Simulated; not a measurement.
The cell was built from the rocksalt type and relaxed in the same program; it needn't be a known or the stable phase. The listed cell was then made from it by scaling, straining or moving an atom.

CrN: DFT, PBE, all-electron PAW with datasets made for the crystal, scalar-relativistic. What sets it apart from a plain run of this crystal: x and y strained by -4 %, z held.

```yaml
crystal:
  lattice:
    - [0.0, 1.9901887347, 2.0731132653]
    - [1.9901887347, 0.0, 2.0731132653]
    - [1.9901887347, 1.9901887347, 0.0]
  atoms:
    - { symbol: Cr, position: [0.0, 0.0, 0.0], spin: 3.0 }
    - { symbol: "N", position: [0.5, 0.5, 0.5] }
magnetization:
  spin_polarized: true
kpoints:
  mp_grid: { grid: [13, 13, 13] }
scf:
  occupations: { method: fermi_dirac, width: 0.08 }
hamiltonian:
  xc: pbe
  pseudopotentials: { kind: all_electron, datasets: crystal }
output:
  forces: true
  stress: true
  eigenvalues: true
  efg: { contact_densities: true }
```

Output (standing set-up lines are left out):

```
hamiltonian.pseudopotentials.datasets: crystal makes datasets for this crystal and solves the spheres of its atoms anew in each pass: cutoff 460.0 eV, the density's 1840.0 eV; for an error of 0.50 meV an atom under PBE, 1.0 meV for the cell; an energy difference from a run of another recipe may be off by several times the error for the cell, under r2SCAN by more, where some 0.1 meV an atom stays at smaller errors; N in spheres of 0.884 Å, 5 of its electrons in bands; Cr in spheres of 1.101 Å, 14 of its electrons in bands
Pseudopotential: Cr, paw, valence charge 14, recommended cutoff 460 eV (normal), Koelling and Harmon's equation, gaussian nucleus
Pseudopotential: N, paw, valence charge 5, recommended cutoff 460 eV (normal), Koelling and Harmon's equation, gaussian nucleus
the search for the magnetic state of this step took 11 SCF iterations with frozen cores. It stayed in its first state, in which the spheres begin
Crystal: 2 atoms, lattice volume = 16.423 Å³
Basis set: ecut = 460 eV, 347 PW (Γ), exchange–correlation on 48×48×40 points (8 copies of the dense FFT grid, shifted against one another)
Symmetry: 16 space group operations
Space group: I4/mmm (ITA 139), of the structure as read, at distance tolerance 2.5e-5 Å
Magnetic group: BNS 139.531 (UNI 1191), of the structure as read, at distance tolerance 2.5e-5 Å
k-points: 196 of 2197
Non-local potential: N, projectors of the file, l = 0: 1, l = 1: 1
PAW one-centre angular grid: Cr, 590 points (default); XC on its mesh's 1869 points in the sphere
PAW one-centre angular grid: N, 110 points (default); XC on its mesh's 1915 points in the sphere
iter 1 solved again at ethr=8.34e-5 eV; its pass at ethr=1.00e-1 eV (dr2=1.58e-2 eV) is discarded
SCF iter   1: F=—  HF=-30086.506227 eV  |F-HF|=—  |Δ(HF+E_count)|=         —  Δρ=1.10e-2 (↑1.10e-2 ↓7.90e-3)  dr2=3.57e-2  dr2_m=6.22e-4  M=1.981 μB ∫|m|=2.028 μB  β_m=0.30  ethr=8.34e-5  ⟨swp⟩=4.3  Hψ=36673  notcnv=0
preconditioner: auto → none  [metal: Δε(μ)=0.002 eV  Ē_g=12.192 eV  σ=0.080 eV  W_gap=0.01  n_scr=8 (ndim 8)  ℏωp=30.4 eV  f_vac=0.000  D(μ)=2.26/eV (n_scr^D=26)]
SCF iter   2: F=—  HF=-30086.520529 eV  |F-HF|=—  |Δ(HF+E_count)|=   1.43e-2  Δρ=5.16e-3 (↑5.16e-3 ↓3.77e-3)  dr2=9.24e-3  dr2_m=2.16e-4  M=1.984 μB ∫|m|=2.039 μB  β_m=0.61  ethr=8.34e-5  ⟨swp⟩=3.0  Hψ=12993  notcnv=0
SCF iter   3: F=—  HF=-30086.552225 eV  |F-HF|=—  |Δ(HF+E_count)|=   3.17e-2  Δρ=1.32e-2 (↑1.32e-2 ↓8.57e-3)  dr2=6.94e-2  dr2_m=9.99e-4  M=1.976 μB ∫|m|=2.018 μB  β_m=0.65  ethr=4.86e-5  ⟨swp⟩=3.0  Hψ=19039  notcnv=0
SCF iter   4: F=—  HF=-30086.548518 eV  |F-HF|=—  |Δ(HF+E_count)|=   3.71e-3  Δρ=2.77e-3 (↑2.77e-3 ↓9.08e-4)  dr2=1.48e-3  dr2_m=1.53e-4  M=1.989 μB ∫|m|=2.040 μB  β_m=0.69  ethr=4.86e-5  ⟨swp⟩=3.1  Hψ=15359  notcnv=0
iter 5 solved again at ethr=6.53e-7 eV; its pass at ethr=7.80e-6 eV (dr2=1.24e-4 eV) is discarded
SCF iter   5: F=—  HF=-30086.549126 eV  |F-HF|=—  |Δ(HF+E_count)|=   6.07e-4  Δρ=5.99e-4 (↑5.99e-4 ↓5.69e-4)  dr2=1.25e-4  dr2_m=3.21e-6  M=1.988 μB ∫|m|=2.036 μB  β_m=0.69  ethr=6.53e-7  ⟨swp⟩=2.0  Hψ=27616  notcnv=0  defer=1
SCF iter   6: F=—  HF=-30086.549082 eV  |F-HF|=—  |Δ(HF+E_count)|=   4.37e-5  Δρ=2.23e-4 (↑1.34e-4 ↓2.23e-4)  dr2=3.45e-6  dr2_m=3.82e-6  M=1.990 μB ∫|m|=2.039 μB  β_m=0.84  ethr=6.53e-7  ⟨swp⟩=3.0  Hψ=11849  notcnv=0
SCF iter   7: F=—  HF=-30086.549084 eV  |F-HF|=—  |Δ(HF+E_count)|=   2.01e-6  Δρ=1.96e-4 (↑1.96e-4 ↓6.52e-5)  dr2=3.82e-6  dr2_m=2.24e-6  M=1.992 μB ∫|m|=2.041 μB  β_m=0.92  ethr=1.82e-8  ⟨swp⟩=3.0  Hψ=12266  notcnv=0
SCF iter   8: F=—  HF=-30086.549085 eV  |F-HF|=—  |Δ(HF+E_count)|=   6.27e-7  Δρ=7.18e-5 (↑7.18e-5 ↓4.59e-5)  dr2=1.30e-6  dr2_m=1.33e-7  M=1.993 μB ∫|m|=2.042 μB  β_m=0.82  ethr=1.82e-8  ⟨swp⟩=2.7  Hψ=10544  notcnv=0
SCF iter   9: F=-30086.549084 eV  HF=-30086.549084 eV  |F-HF|=4.59e-8  |Δ(HF+E_count)|=   2.11e-7  Δρ=1.61e-5 (↑1.61e-5 ↓5.24e-6)  dr2=4.55e-8  dr2_m=9.42e-9  M=1.994 μB ∫|m|=2.043 μB  ethr=6.84e-9  ⟨swp⟩=2.1  Hψ=9924  notcnv=0
SCF 1 converged in 9 iterations: F = -30086.549085 eV  dr2 = 4.55e-8
  Residual-converged pass: ⟨swp⟩=3.0  Hψ=12852  notcnv=0  max |occ|·‖R‖ = 5.2e-6 eV (tolerance 5.3e-6 eV)  dr2=4.18e-8  dr2_m=9.31e-9  dr2_onsite=3.57e-8  max |Δocc| = 1.3e-9
  greatest PAW one-centre occupation: 1.000 electrons in one spin orbital (limit 2), on the Cr atom at site 0 (counted from 0), in its partial waves of l = 0
SCF converged after 9 iterations
Magnetization: 1.9938 μB (10.4969 up, 8.5031 down)
Absolute magnetization: 2.0426 μB (∫|ρ↑−ρ↓|)
Spin contamination: -0.0847 ħ² per cell (⟨S²⟩ above its minimum at these occupations)
Per-site moments (μB) at R_I (Å): [(1.703158571982741, 0.82095285306375), (-0.017686121543703533, 0.82095285306375)]
Free energy (F): -30086.549085 eV
Harris-Foulkes:  -30086.549085 eV  (|F-HF|=4.59e-8)
Internal energy: -30086.503669 eV  (E = F + TS)
E sigma→0 (E₀):  -30086.526377 eV
Entropy (-TS):   -0.045416 eV (-22.708 meV/atom)
Past the cutoff: the bands carry plane waves up to 1.75 times it, of which those up to 1.5 times it add -0.000329 eV an atom, each by itself; the spheres take 0.000106 eV an atom off the energy for waves past 1.75 times it
By the cutoff:   a pressure is off by up to 0.006 GPa (1.2 times the spheres' own share and the shells' term, over an atom's volume, and 0.004 GPa: a bound that held against runs at twice the plane waves)
Past the cutoffs: a stress includes 0.0048 GPa for waves and charges beyond them, in addition to the slope of what the spheres take
In the spheres:  the bands' charges fall short by 1.2e-6 e at most (sound up to 1e-3)
Fermi energy:    19.568974 eV
--- Per-component energies (eV) ---
  The terms above E_closure are by the made datasets' own strengths, without shells solved beside the bands.
--- Forces (eV/Å), atoms counted from 1 ---
  atom   1  Cr    -0.00000000     0.00000000     0.00000000
  atom   2  N      0.00000000     0.00000000    -0.00000000
  max |Σ_I F_I| component: 2.13e-29 eV/Å
--- Stress (GPa, compression-positive) ---
       24.443596       0.000000      -0.000000
        0.000000      24.443596      -0.000000
       -0.000000      -0.000000       9.071228
  P = ⅓ Tr σ = 19.3195 GPa (193.195 kbar)
--- PAW observables at the nuclei: V_zz in 10²¹ V/m², potentials from the cell's mean, atoms counted from 1 ---
  atom   1  Cr V_zz =    +1.995899   η = 0.0000   by run symmetry: allowed
            electrostatic potential = -2866.310541 V   contact ρ = 76376.688435 e/Å³   contact ρ_s (e/Å³): all electrons -1.634794, valence +3.083238
  atom   2  N  V_zz =    +1.185344   η = 0.0000   by run symmetry: allowed
            electrostatic potential = -523.812053 V   contact ρ = 1414.727223 e/Å³   contact ρ_s (e/Å³): all electrons -0.090892, valence -0.115134
--- Band table (eV; the first three rows and the last of 392) ---
  k-point 0 ↑: bands = ["-53.7093", "-24.9142", "-24.9142", "-24.8990", "1.1835", "16.7558", "17.0372", "17.0372", "17.5591", "17.5911", "17.5911", "18.0847", "18.3056", "26.1485"]
  k-point 1 ↑: bands = ["-53.7063", "-24.9328", "-24.9156", "-24.9043", "1.3097", "16.1884", "16.4191", "16.5536", "17.2273", "17.2729", "17.9592", "19.0489", "19.2729", "26.4657"]
  k-point 2 ↑: bands = ["-53.6981", "-24.9899", "-24.9197", "-24.9131", "1.6751", "14.9340", "15.4533", "15.5301", "17.4326", "17.4744", "18.3442", "20.2795", "20.5659", "27.1980"]
  k-point 195 ↓: bands = ["-51.5451", "-23.0527", "-23.0343", "-23.0183", "3.4233", "12.4687", "15.3279", "15.9043", "17.2205", "20.7406", "21.7327", "21.7780", "22.6453", "30.8055"]
```

Other magnetic orders may lie lower; this is the state that the run reached.

Timing: the run behind this (2 atoms in its input) took 32 s of wall time on one thread (processor not recorded). The program was a development build.
